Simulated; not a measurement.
All numbers below come from DFT PBE, scalar-relativistic, plane waves, PAW. Settings: cutoff 420 eV, Γ-centred meshes spaced at most about 0.3 Å⁻¹, and about 0.25 Å⁻¹ or finer for metals (2π included), Gaussian smearing. No spin polarisation.

All energies are static (0 K, no zero-point motion).

Two relaxed structures of MgH5W:

1.

Space group P4/mmm (No. 123). a = 2.941 Å, b = 2.941 Å, c = 6.640 Å, α = 90.00°, β = 90.00°, γ = 90.00°
```csv
atom,site,symmetry,x,y,z
Mg,1b,4/mmm,0.0000,0.0000,0.5000
H,4i,2mm.,0.0000,0.5000,0.1841
H,1c,4/mmm,0.5000,0.5000,0.0000
W,1a,4/mmm,0.0000,0.0000,0.0000
```

2.

Space group P6/mmm (No. 191). a = 3.617 Å, b = 3.617 Å, c = 7.268 Å, α = 90.00°, β = 90.00°, γ = 120.00°
```csv
atom,site,symmetry,x,y,z
Mg,1b,6/mmm,0.0000,0.0000,0.5000
H,3f,mmm,0.5000,0.0000,0.0000
H,2e,6mm,0.0000,0.0000,0.7527
W,1a,6/mmm,0.0000,0.0000,0.0000
```

Question: Which is lower in energy, and by how much?

Answer: Cell 1 is lower, by 0.35 eV/atom. Cell 1 has space group P4/mmm (No. 123), 8.2 Å³/atom and no gap on its mesh; cell 2 has space group P6/mmm (No. 191), 11.8 Å³/atom and no gap. Counting H atoms around Mg and W (those within 1.25 times the shortest such distance or 1.15 times the sum of covalent radii; the shortest distance is added where it is long for a bond), cell 1 has Mg 8 from 2.6 Å, W 12 and cell 2 has Mg 2, W 8. The denser one is the lower, and pressure would at first widen the difference. Even the lower one lies +0.24 eV/atom against the reference forms of the elements (uncorrected), so neither is stable at this level. In cell 1, Mg is surrounded by 8 H at 2.56 Å, 4 Mg at 2.94 Å and 2 W at 3.32 Å; around H on a site of symmetry 2mm lie 2 H at 1.91 Å, 2 W at 1.91 Å, 4 H at 2.08 Å, 1 H at 2.44 Å and 2 Mg at 2.56 Å; W has 8 H at 1.91 Å, 4 H at 2.08 Å, 4 W at 2.94 Å and 2 Mg at 3.32 Å; 1 more site not described. In cell 2, Mg has 2 H at 1.84 Å; around H on a site of symmetry mmm lie 4 H at 1.81 Å and 2 W at 1.81 Å; W has 8 H at 1.80–1.81 Å; 1 more site not described. Both come from invented guesses. The lowest form computed isn't among them: it has space group P4/mmm (No. 123), 7.7 Å³/atom and lies 67 meV/atom below the best shown.

These runs have no spin–orbit coupling, which can matter for W. With hydrogen, zero-point motion can shift such differences by 10 meV/atom or more. Cells relaxed within their symmetry can be saddle points. Some candidate types were left out of the draw beforehand, so a known form may be missing.
